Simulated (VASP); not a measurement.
# MgTe in VASP: one cell, several levels of theory

What does VASP give for MgTe (zincblende), the cell held fixed? Runs: PBE, r2SCAN. The results are then set beside those of the unnamed code for the same cell. This is a trial cell built on a prototype, not taken from a measured structure, and it needn't be the compound's ground state.

The runs shown are made with VASP 6.6.1. PAW datasets, plane waves. The cell comes from a prototype generator: it can be a known phase or a hypothetical one. Spin polarisation is off.

## (1) The cell

The cell comes from an earlier relaxation with r2SCAN in another program.

Space group F-43m (No. 216), cubic; conventional cell a = 6.466 Å, 33.80 Å³ an atom. Around Mg lie 4 Te at 2.80 Å; around Te lie 4 Mg at 2.80 Å.

Coordinates:

```xyz
2
Lattice="0.0000 3.2331 3.2331 3.2331 0.0000 3.2331 3.2331 3.2331 0.0000" Properties=species:S:1:pos:R:3 pbc="T T T"
Mg    0.0000    0.0000    0.0000
Te    1.6166    1.6166    1.6166
```

## (2) PBE

Input file INCAR:

```
ENCUT = 520.000000
SIGMA = 0.020000
EDIFF = 1.00e-07
GGA = PE
PREC = Accurate
IBRION = -1
ISIF = 2
ISMEAR = -1
NBANDS = 11
NELM = 120
NSW = 0
LASPH = .TRUE.
LCHARG = .FALSE.
LWAVE = .FALSE.
LREAL = .FALSE.
```

Input file KPOINTS:

```
KPOINTS created by Atomic Simulation Environment
0
Gamma
8 8 8
0 0 0
```

Input file KPOINTS_OPT:

```
special points
6
Reciprocal
0.0000000000 0.0000000000 0.0000000000 1
-0.5000000000 -0.5000000000 0.0000000000 1
-0.3750000000 -0.3750000000 0.2500000000 1
-0.3750000000 0.0000000000 0.3750000000 1
0.0000000000 0.0000000000 0.5000000000 1
-0.5000000000 -0.2500000000 0.2500000000 1
```

Input file POSCAR:

```
Mg Te
 1.0000000000000000
     0.0000000000000000    3.2331115452892232    3.2331115452892232
     3.2331115452892232    0.0000000000000000    3.2331115452892232
     3.2331115452892232    3.2331115452892232    0.0000000000000000
 Mg  Te
   1   1
Cartesian
  0.0000000000000000  0.0000000000000000 -0.0000000000000000
  1.6165557726446114  1.6165557726446114  1.6165557726446114
```

The run uses the recommended PBE PAW datasets (8 valence electrons a neutral cell).

Launch:

```console
$ mpirun -np 1 vasp_std
```

Printed to the terminal (iteration lines stand in OSZICAR):

```text
POSCAR found type information on POSCAR MgTe
 POSCAR found :  2 types and       2 ions
 LDA part: xc-table for (Slater+PW92), standard interpolation
 POSCAR, INCAR and KPOINTS ok, starting setup
 FFT: planning ... GRIDC
 FFT: planning ... GRID_SOFT
 FFT: planning ... GRID
 WAVECAR not read
 entering main loop
 Start KPOINTS_OPT (optional k-point list driver)
k-point batch [1-6\6]
```

OSZICAR:

```text
N       E                     dE             d eps       ncg     rms          rms(c)
DAV:   1     0.225403868469E+02    0.22540E+02   -0.29582E+03   638   0.539E+02
DAV:   2    -0.500428403195E+01   -0.27545E+02   -0.26349E+02   782   0.824E+01
DAV:   3    -0.657033913967E+01   -0.15661E+01   -0.15633E+01   789   0.213E+01
DAV:   4    -0.659453356853E+01   -0.24194E-01   -0.24193E-01   799   0.314E+00
DAV:   5    -0.659498653178E+01   -0.45296E-03   -0.45296E-03   768   0.400E-01    0.284E+00
DAV:   6    -0.642203556729E+01    0.17295E+00   -0.31032E-01   692   0.190E+00    0.185E+00
DAV:   7    -0.639756272466E+01    0.24473E-01   -0.19800E-01   730   0.162E+00    0.949E-01
DAV:   8    -0.640111628332E+01   -0.35536E-02   -0.11777E-02   680   0.513E-01    0.197E-01
DAV:   9    -0.640099776471E+01    0.11852E-03   -0.47733E-04   770   0.109E-01    0.841E-02
DAV:  10    -0.640115190687E+01   -0.15414E-03   -0.30848E-04   695   0.814E-02    0.447E-02
DAV:  11    -0.640114139691E+01    0.10510E-04   -0.33093E-05   757   0.207E-02    0.657E-03
DAV:  12    -0.640114322865E+01   -0.18317E-05   -0.63964E-06   719   0.108E-02    0.712E-03
DAV:  13    -0.640114336283E+01   -0.13418E-06   -0.73093E-07   773   0.365E-03    0.183E-03
DAV:  14    -0.640114334115E+01    0.21679E-07   -0.42091E-08   713   0.107E-03
   1 F= -.64011433E+01 E0= -.64011433E+01  d E =-.795063E-11
       N       E                     dE             ncg
DAV:   1     0.424025087856E+03   -0.12580E+04      132
DAV:   2     0.269990775725E+03   -0.15403E+03      156
DAV:   3     0.262615147635E+03   -0.73756E+01      173
DAV:   4     0.262498087601E+03   -0.11706E+00      182
DAV:   5     0.262496754426E+03   -0.13332E-02      167
DAV:   6     0.262496704596E+03   -0.49830E-04      188
DAV:   7     0.262496702317E+03   -0.22799E-05      164
DAV:   8     0.262496702261E+03   -0.55997E-07      135
```

The lines after F= are the extra pass for the points of KPOINTS_OPT, at fixed density; their E is not a total energy.

Parts of OUTCAR:

```text
k-points           NKPTS =     29   k-points in BZ     NKDIM =     29   number of bands    NBANDS=     11

   NELECT =       8.0000    total number of electrons

   dimension x,y,z NGX =    36 NGY =   36 NGZ =   36
   dimension x,y,z NGXF=    72 NGYF=   72 NGZF=   72

  energy-cutoff  :      520.00
  volume of cell :       67.59
      direct lattice vectors                 reciprocal lattice vectors
     0.000000000  3.233111545  3.233111545    -0.154649783  0.154649783  0.154649783
     3.233111545  0.000000000  3.233111545     0.154649783 -0.154649783  0.154649783
     3.233111545  3.233111545  0.000000000     0.154649783  0.154649783 -0.154649783

 k-points in reciprocal lattice and weights: KPOINTS created by Atomic Simulation Env
   0.00000000  0.00000000  0.00000000       0.002
   0.12500000  0.00000000  0.00000000       0.016
   0.25000000  0.00000000  0.00000000       0.016
   0.37500000  0.00000000  0.00000000       0.016
   0.50000000  0.00000000  0.00000000       0.008
   0.12500000  0.12500000  0.00000000       0.012
   0.25000000  0.12500000  0.00000000       0.047
   0.37500000  0.12500000  0.00000000       0.047
[... 21 more k-points ...]

 E-fermi :   2.2745

 k-point     1 :       0.0000    0.0000    0.0000
  band No.  band energies     occupation
      1      -8.3097      2.00000
      2       1.8642      2.00000
      3       1.8642      2.00000
      4       1.8642      2.00000
      5       4.2707      0.00000
      6       7.3108      0.00000
      7       7.3108      0.00000
      8       7.3108      0.00000
      9      10.4361      0.00000
     10      10.4361      0.00000
     11      10.5679      0.00000

 k-point     2 :       0.1250    0.0000    0.0000
  band No.  band energies     occupation
      1      -8.2354      2.00000
      2       1.0873      2.00000
      3       1.7935      2.00000
      4       1.7935      2.00000
      5       4.9167      0.00000
      6       7.2556      0.00000
      7       7.4787      0.00000
      8       7.4787      0.00000
      9       9.9625      0.00000
     10       9.9625      0.00000
     11      11.0981      0.00000

 k-point     3 :       0.2500    0.0000    0.0000
  band No.  band energies     occupation
      1      -8.0420      2.00000
      2      -0.1068      2.00000
      3       1.6382      2.00000
      4       1.6382      2.00000
      5       5.3019      0.00000
      6       7.6419      0.00000
      7       7.6419      0.00000
      8       7.9467      0.00000
      9       9.8941      0.00000
     10       9.8941      0.00000
     11      10.7193      0.00000

 k-point     4 :       0.3750    0.0000    0.0000
  band No.  band energies     occupation
      1      -7.8240      2.00000
      2      -1.0071      2.00000
      3       1.5000      2.00000
      4       1.5000      2.00000
      5       5.1564      0.00000
      6       7.4820      0.00000
      7       7.4820      0.00000
      8       9.0080      0.00000
      9      10.7368      0.00000
     10      10.9014      0.00000
     11      10.9014      0.00000

 k-point     5 :       0.5000    0.0000    0.0000
  band No.  band energies     occupation
      1      -7.7244      2.00000
      2      -1.3434      2.00000
      3       1.4469      2.00000
      4       1.4469      2.00000
      5       5.0693      0.00000
      6       7.3758      0.00000
      7       7.3758      0.00000
      8       9.2066      0.00000
      9      11.5651      0.00000
     10      12.5385      0.00000
     11      12.5453      0.00000

 k-point     6 :       0.1250    0.1250    0.0000
  band No.  band energies     occupation
      1      -8.2106      2.00000
      2       1.0844      2.00000
      3       1.6406      2.00000
      4       1.6406      2.00000
      5       5.2057      0.00000
      6       6.7675      0.00000
      7       7.7700      0.00000
      8       7.7700      0.00000
      9       9.1394      0.00000
     10      10.6370      0.00000
     11      11.4544      0.00000

 k-point     7 :       0.2500    0.1250    0.0000
  band No.  band energies     occupation
      1      -8.0563      2.00000
      2       0.1827      2.00000
      3       1.4415      2.00000
      4       1.4738      2.00000
      5       5.7692      0.00000
      6       6.6898      0.00000
      7       7.8986      0.00000
      8       8.1375      0.00000
      9       9.1449      0.00000
     10      10.6668      0.00000
     11      11.7645      0.00000

 k-point     8 :       0.3750    0.1250    0.0000
  band No.  band energies     occupation
      1      -7.8430      2.00000
      2      -0.7254      2.00000
      3       1.2255      2.00000
      4       1.3129      2.00000
      5       5.6857      0.00000
      6       7.0982      0.00000
      7       8.0509      0.00000
      8       8.0897      0.00000
      9      10.3238      0.00000
     10      11.4475      0.00000
     11      11.4577      0.00000

 k-point     9 :       0.5000    0.1250    0.0000
  band No.  band energies     occupation
      1      -7.6980      2.00000
      2      -1.2149      2.00000
      3       1.0067      2.00000
      4       1.3113      2.00000
      5       5.5907      0.00000
      6       7.0096      0.00000
      7       7.7951      0.00000
      8       9.2298      0.00000
      9      10.7919      0.00000
     10      12.1597      0.00000
     11      12.3359      0.00000

 k-point    10 :      -0.3750    0.1250    0.0000
  band No.  band energies     occupation
      1      -7.7314      2.00000
      2      -1.1056      2.00000
      3       0.9278      2.00000
      4       1.4349      2.00000
      5       5.6596      0.00000
      6       7.1202      0.00000
      7       7.6985      0.00000
      8       9.1726      0.00000
      9      10.5637      0.00000
     10      11.1884      0.00000
     11      12.2307      0.00000

 k-point    11 :      -0.2500    0.1250    0.0000
  band No.  band energies     occupation
      1      -7.9160      2.00000
      2      -0.4512      2.00000
      3       1.0425      2.00000
      4       1.6289      2.00000
      5       5.8214      0.00000
      6       7.3608      0.00000
      7       7.7478      0.00000
      8       8.0481      0.00000
      9       9.3678      0.00000
     10      11.0558      0.00000
     11      11.8060      0.00000

[... the tables of k-points 12 to 29 left out ...]

  Total        0.2889645      0.2889645      0.2889645      0.0000000     -0.0000000      0.0000000
  in kB        6.8495660      6.8495660      6.8495660      0.0000000     -0.0000000      0.0000000
  external PRESSURE =       6.8495660 kB  Pullay stress =       0.0000000 kB

 POSITION                                       TOTAL-FORCE (eV/Angst)
 -----------------------------------------------------------------------------------
      0.00000      0.00000      0.00000        -0.000000     -0.000000     -0.000000
      1.61656      1.61656      1.61656         0.000000      0.000000      0.000000
 -----------------------------------------------------------------------------------
    total drift:                                0.000000      0.000000      0.000000

  FREE ENERGIE OF THE ION-ELECTRON SYSTEM (eV)
  ---------------------------------------------------
  free  energy   TOTEN  =        -6.4011433411 eV

  energy  without entropy=       -6.4011433411  energy(sigma->0) =       -6.40114334
```

Hardware: 1 MPI rank of Intel Xeon Platinum 8488C, shared host.

The levels at the points of KPOINTS_OPT are read from vasprun.xml.

Levels at the named points, in eV from the top of band v (v: the last filled band by count, c: the next):

```
point    v−1      v     c   c+1
    Γ   0.00   0.00  2.41  5.45
    X  -1.18  -1.18  2.85  3.53
    U  -1.93  -0.95  3.45  5.20
    K  -1.93  -0.95  3.45  5.20
    L  -0.42  -0.42  3.21  5.51
    W  -1.87  -1.44  4.57  5.61
```

PBE gives a direct gap of 2.41 eV at Γ. Pressure: 0.68 GPa; the forces vanish within 0.01 eV/Å.

(Continued in part 2 of 2.)

Wall-clock times with 2 atoms in the input: PBE single point, 20 s; r2SCAN single point, 60 s. They ran on one MPI rank of Intel Xeon Platinum 8488C. Each time covers all that its run computed. The machines were shared with other jobs, which can slow a run.
